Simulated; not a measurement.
# Trial structures of ZnCd3Te4: starts and ends

Theory: DFT PBE, scalar-relativistic, plane waves, PAW. Settings: cutoff 420 eV, Γ-centred meshes spaced at most about 0.3 Å⁻¹, and about 0.25 Å⁻¹ or finer for metals (2π included), Gaussian smearing. No spin polarisation in the final relaxations.

Each guess was relaxed in cell and atoms at zero pressure, within the symmetry of its start. All energies are static (0 K, no zero-point motion). Coordination counts Te atoms around Cd and Zn (those within 1.25 times the shortest such distance or 1.15 times the sum of covalent radii; a plus sign parts nearer from farther groups; a slash parts the counts of unlike sites). For orderings, «n of Z unlike» gives the unlike atoms among the Z nearest shared sites at the start, averaged over those sites.

```tsv
guess	made from	start group	V start (Å³/atom)	end group	V end (Å³/atom)	coordination at the end	gap on mesh (eV)	E over the lowest end (meV/atom)
1	Zn/Cd on rock salt sites, 4.0 of 12 unlike	P4/mmm	28.1	P4/mmm	27.7	Zn 6, Cd 6	0	217
2	Zn/Cd on rock salt sites, 5.0 of 12 unlike	Cmmm	28.1	?	?	?	?	?
3	Zn/Cd on zinc blende sites, 4.0 of 12 unlike	P-4m2	28.1	P-4m2	34.5	Zn 4, Cd 4	0.64	2
4	Zn/Cd on zinc blende sites, 6.0 of 12 unlike	P-43m	28.1	P-43m	34.4	Zn 4, Cd 4	0.67	0
```

Guess 2 as it starts:

```
Zn Cd Te
1.0
     4.30028   -6.08151    0.00000
     4.30028    6.08151    0.00000
     0.00000    0.00000    4.30028
Zn Cd Te
1 3 4
Direct
  0.50000 0.50000 0.00000
  0.00000 0.00000 0.00000
  0.00000 0.50000 0.50000
  0.50000 0.00000 0.50000
  0.75000 0.25000 0.00000
  0.75000 0.75000 0.50000
  0.25000 0.25000 0.50000
  0.25000 0.75000 0.00000
```

Question: Predict the end of this guess and its energy over the lowest end.

Answer: It ends in Zn and Cd ordered on rock salt sites, space group Cmmm (No. 65), with a = 8.684 Å, b = 12.135 Å, c = 4.290 Å, 28.3 Å³/atom and no gap. It lies 200 meV/atom over the lowest end, above guess 3 and below guess 1. Counting Te atoms around Cd and Zn, this end has Zn 2+4, Cd 4+2/6 and the lowest (guess 4) has Zn 4, Cd 4.

```
Zn Cd Te
1.0
     4.34194   -6.06734    0.00000
     4.34194    6.06734    0.00000
     0.00000    0.00000    4.29027
Zn Cd Te
1 3 4
Direct
  0.50000 0.50000 0.00000
  0.00000 0.00000 0.00000
  0.00000 0.50000 0.50000
  0.50000 0.00000 0.50000
  0.71827 0.28173 0.00000
  0.76519 0.76519 0.50000
  0.23481 0.23481 0.50000
  0.28173 0.71827 0.00000
```

Energies over the elements count from the elements' standard structures at the same level, with no fitted energy shifts.

Question: Is the lowest end bound against the elements?

Answer: Yes: its formation energy is −0.458 eV/atom. A negative formation energy is needed for stability but isn't enough: competing phases decide.

The k mesh leaves some 4 meV/atom of noise in the energy of each metallic cell. These runs have no spin–orbit coupling, which can matter for Te. Kohn–Sham gaps at this level usually fall short of measured ones. The missing spin–orbit coupling can work the other way here. The reference form of Te is held partly by dispersion forces, which this level lacks. Cells relaxed within their symmetry can be saddle points. A lower structure may well exist outside this small set. Some types were kept out of the candidates beforehand, so the set may lack a known form.

The four ends split by coordination far more than by cation order. Both zinc blende orderings keep fourfold cations and a gap, while both rock salt ones are denser, metallic and at least 200 meV/atom higher. Zn and Cd bond to Te with marked covalency, and the octet filling suits tetrahedral sp³ bonds, whose bonding and antibonding states stay well separated. Sixfold sites give up this directional bonding for denser packing, which pressure would favour, as it does in CdTe.

Within the zinc blende pair, order hardly matters: the cations are isovalent, and small Te shifts can take up much of their size mismatch. The 2 meV/atom between them is too little to predict an ordered ground state, and mixing entropy would probably favour the disordered alloy familiar from (Cd,Zn)Te. On rock salt sites the choice of order counts for more. In guess 2, Te moves so that Zn gains two close neighbours and four farther ones, which suggests that the smaller cation is underbonded in a regular octahedron sized largely by Cd.

Timing: 4 of the runs behind this (PBE cell relaxation; inputs of 8 atoms) took 1.7 to 28 min of wall time each, on one thread of Intel Xeon at 2.7 GHz. Launch command: `dft run input.yaml --threads 1 --pin off --max-ram 2560MiB --backend cpu --events-out ev --progress --plain --runs-dir out`. The hosts were shared with other jobs. The program was a development build.
